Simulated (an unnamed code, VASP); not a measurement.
# Two plane-wave programs on GeH

INCAR

```
SYSTEM = GeH
PREC = Accurate
ENCUT = 520
EDIFF = 1E-7
ISMEAR = 0
SIGMA = 0.01
LREAL = .FALSE.
LASPH = .TRUE.
NELM = 100
ALGO = Fast
ISIF = 2
LWAVE = .FALSE.
LCHARG = .FALSE.
LDIPOL = .TRUE.
IDIPOL = 3
DIPOL = 0.5 0.5 0.319
GGA = PE
NBANDS = 23
```

KPOINTS

```
Automatic mesh
0
G
  6 6 1
  0 0 0
```

POSCAR

```
GeH
1.0
    4.0118177241      0.0000000000      0.0000000000
   -2.0059088620      3.4743360644      0.0000000000
    0.0000000000      0.0000000000     31.3716000000
Ge H
2 2
Direct
    0.3333333333      0.6666666667      0.3304570051
    0.6666666667      0.3333333333      0.3070622799
    0.3333333333      0.6666666667      0.3793750037
    0.6666666667      0.3333333333      0.2581442813
```

Input for the unnamed code:

```yaml
crystal:
  lattice:
    - [4.0118177241, 0.0, 0.0]
    - [-2.005908862, 3.4743360644, 0.0]
    - [0.0, 0.0, 31.3716]
  atoms:
    - { symbol: Ge, position: [0.3333333333, 0.6666666667, 0.3304570051] }
    - { symbol: Ge, position: [0.6666666667, 0.3333333333, 0.3070622799] }
    - { symbol: H, position: [0.3333333333, 0.6666666667, 0.3793750037] }
    - { symbol: H, position: [0.6666666667, 0.3333333333, 0.2581442813] }
  periodic: [true, true, false]
kpoints:
  mp_grid: { grid: [6, 6, 1] }
hamiltonian:
  xc: pbe
scf:
  occupations: { method: fixed }
output:
  optics:
    e_range: [0, 12]
    de: 0.05
    sigma: 0.1
    bands: { spectra_wanted_up_to: 12 }
```

Alike in both runs: task single point; functional PBE; k mesh 6 × 6 × 1; no spin polarisation.

|  | VASP | unnamed code |
| --- | --- | --- |
| version | VASP 6.6.1 | unnamed code |
| potentials or method | VASP PAW PBE potentials, release 64 (Ge_d, H) | plane waves, PAW |
| plane-wave cutoff (eV) | 520 | 420 |
| occupations | gaussian, width 0.01 eV | fixed |
| valence electrons in the cell | 30 | 30 |

The unnamed code gave:

```
gap on the k mesh at the Fermi level (eV) : 1.22
```

Question: What did VASP give for the same quantities?

Answer: gap on the k mesh at the Fermi level (eV): 1.23.

Time and hardware:

|  | unnamed code | VASP |
| --- | --- | --- |
| wall time | 16 s | not given |
| run on | 4 threads | 1 core |
| processor | Arm Neoverse V1 | AMD EPYC 9R45 (Zen 5) |
| launch command | `dft run input.yaml --threads 4 --pin off --max-ram 5529MiB --backend cpu --events-out ev --progress --plain --runs-dir out` | `mpirun -np 1 vasp_std > vasp.out` |

Each run was timed once on a host shared with other jobs, which can slow it. A time includes anything else that the run computed. The unnamed code was a development build.
